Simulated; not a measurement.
Be3CdTe4: which arrangement of Be and Cd?

The calculation used DFT PBE, scalar-relativistic, plane waves, PAW. Settings: cutoff 420 eV, Γ-centred meshes spaced at most about 0.3 Å⁻¹ (2π included), Gaussian smearing. No spin polarisation.

All energies are static (0 K, no zero-point motion). Each row is a relaxed arrangement of Be and Cd on shared sites of the zinc blende type. The column n gives the unlike atoms among the 12 nearest shared sites, averaged over those sites; energies count from the lowest row.

```tsv
row	space group	source	atoms	n (of 12)	V (Å³/atom)	gap on mesh (eV)	ΔE (meV/atom)
1	R3m (No. 160)	invented	8	3.00	25.74	1.31	29.6
2	P-4m2 (No. 115)	invented	8	4.00	25.69	1.80	?
3	P-43m (No. 215)	invented	8	6.00	25.85	1.88	25.2
4	I-42m (No. 121)	invented	8	6.00	25.63	2.06	0.0
```

The cell of row 2:

Space group P-4m2 (No. 115). a = 4.126 Å, b = 4.126 Å, c = 12.071 Å, α = 90.00°, β = 90.00°, γ = 90.00°
| atom | site | symmetry | x | y | z |
| --- | --- | --- | --- | --- | --- |
| Be | 1d | -4m2 | 0.0000 | 0.0000 | 0.5000 |
| Be | 2f | 2mm. | 0.5000 | 0.5000 | 0.7298 |
| Cd | 1a | -4m2 | 0.0000 | 0.0000 | 0.0000 |
| Te | 2g | 2mm. | 0.0000 | 0.5000 | 0.6146 |
| Te | 2g | 2mm. | 0.5000 | 0.0000 | 0.8418 |

Question: Estimate the missing energy, and say where the row ranks.

Answer: 2.5 meV/atom, above row 4 and below row 3. The count n alone doesn't order these rows. Rows 3 and 4 share n and still differ by 25.2 meV/atom, so farther pairs, strain or a change of electronic state count too. Row 2: Be on a site of symmetry -4m2 is surrounded by 4 Te at 2.48 Å; Be on a site of symmetry 2mm has 4 Te at 2.47–2.49 Å; around Cd lie 4 Te at 2.81 Å; around Te on its first site lie 4 Be at 2.48–2.49 Å; 1 more site not described.

Spin–orbit coupling, which can matter for Te, is left out. Kohn–Sham gaps at this level usually fall short of measured ones. The missing spin–orbit coupling can work the other way here. The lowest form computed is outside the table: Pmn2_1, 8 meV/atom below the lowest row. Only small cells were tried; in real samples the shared sites are often disordered. Some candidate types were left out of the draw beforehand, so a known form may be missing.
